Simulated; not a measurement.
Trial structure of KSn, not yet relaxed:

```
CELL_PARAMETERS angstrom
4.53352 0.00000 0.00000
-2.26676 3.92614 0.00000
0.00000 0.00000 6.19293
ATOMIC_POSITIONS crystal
K 0.33333 0.66667 0.25000
K 0.66667 0.33333 0.75000
Sn 0.00000 0.00000 0.00000
Sn 0.00000 0.00000 0.50000
```

All numbers below come from DFT PBE, scalar-relativistic, plane waves, PAW. Plane waves to 420 eV, a k mesh through Γ of 6×6×4 on the computed 4-atom cell and Gaussian smearing (0.10 eV); no spin polarisation.

Formation energies are uncorrected and refer to the elements' standard structures at the same level. The references include grey tin.

Question: How far from equilibrium is it?

Answer: The pressure is 17.4 GPa (the mean over three directions, positive in compression), the largest force is 0.00 eV/Å (symmetry fixes the atoms), and the energy is +0.86 eV/atom against the elements. The shortest distance is 3.04 Å.

Question: Is it a good guess?

Answer: A rough one: relaxing gains about 0.97 eV/atom (the start's value is from the coarse mesh, so the gain is rough) in 16 ionic steps and ends at −0.11 eV/atom on the finer mesh. The symmetry stays P6_3/mmc (No. 194). The volume per atom grows by 69.3 %, from 27.6 to 46.6 Å³. The shortest distance goes from 3.04 Å (K–Sn) to 2.88 Å (Sn–Sn). The ratio c/a of the conventional cell changes by a factor of 0.69. Conventional cell: a = 6.115 Å, c = 5.761 Å. K is surrounded by 6 Sn at 3.81 Å and 6 K at 4.56 Å; Sn has 2 Sn at 2.88 Å and 6 K at 3.81 Å.

The last run used a 12×12×8 mesh (in the run's order of axes) for its 4-atom cell and Gaussian smearing of 0.10 eV. The relaxation can't lower the symmetry of the start, and the grade says only how near the guess is to its own end. A structure relaxed within its symmetry needn't be a true minimum.

Wall-clock times with 4 atoms in the input, where recorded: PBE single point, 4 s; PBE cell relaxation (2 runs), 61 s to 1.9 min each. They ran on one thread of Arm Neoverse V1. Launch command: `dft run input.yaml --threads 1 --pin off --max-ram 2560MiB --backend cpu --events-out ev --progress --plain --runs-dir out`. Each time covers all that its run computed. The hosts were shared with other jobs. The program was a development build.
